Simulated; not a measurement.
# InAgO2: the cost of one run

Method: DFT PBE, scalar-relativistic, plane waves, PAW.

### 1 The system as given

The structure is trigonal, space group R-3m (No. 166). Conventional cell: a = 3.277 Å, b = 3.277 Å, c = 18.878 Å, α = 90.00°, β = 90.00°, γ = 120.00°. In (site symmetry -3m) is surrounded by 6 O at 2.17 Å. Around Ag (site symmetry -3m) lie 2 O at 2.08 Å. O (site symmetry 3m) has 1 Ag at 2.08 Å and 3 In at 2.17 Å as nearest neighbours.

As a file:

```
CELL_PARAMETERS angstrom
1.63840 0.94593 6.29263
-1.63840 0.94593 6.29263
0.00000 -1.89186 6.29263
ATOMIC_POSITIONS crystal
In 0.50000 0.50000 0.50000
Ag 0.00000 0.00000 0.00000
O 0.11000 0.11000 0.11000
O 0.89000 0.89000 0.89000
```

The structure comes from the Crystallography Open Database.

(A quick probe on a coarse mesh, which set the mesh and smearing, is not shown.)

### 3 Full relaxation

The input, input.yaml:

```yaml
crystal:
  lattice:
    - [1.6383995577, 0.9459304257, 6.29263]
    - [-1.6383995577, 0.9459304257, 6.29263]
    - [0.0, -1.8918608513, 6.29263]
  atoms:
    - { symbol: In, position: [0.5, 0.5, 0.5] }
    - { symbol: Ag, position: [0.0, 0.0, 0.0] }
    - { symbol: O, position: [0.11, 0.11, 0.11] }
    - { symbol: O, position: [0.89, 0.89, 0.89] }
basis:
  ecutwfc: 520.0
kpoints:
  mp_grid: { grid: [12, 12, 12] }
hamiltonian:
  xc: pbe
scf:
  occupations: { method: gaussian, width: 0.02 }
output:
  forces: true
  stress: true
  eigenvalues: true
relax:
  adjacent_minimum: "off"
  f_tol: 0.005
  max_steps: 80
  cell: { stress_tol: 0.05 }
```

The run is started by

```
$ dft run input.yaml --threads 1 --pin off --max-ram 2048MiB --backend cpu --events-out ev --progress --plain --runs-dir out
```

**Question.** How long does this run take on 1 thread of Arm Neoverse N1, shared host, and how much memory does it need?

About 3.4 min, with a peak of 0.66 GiB.
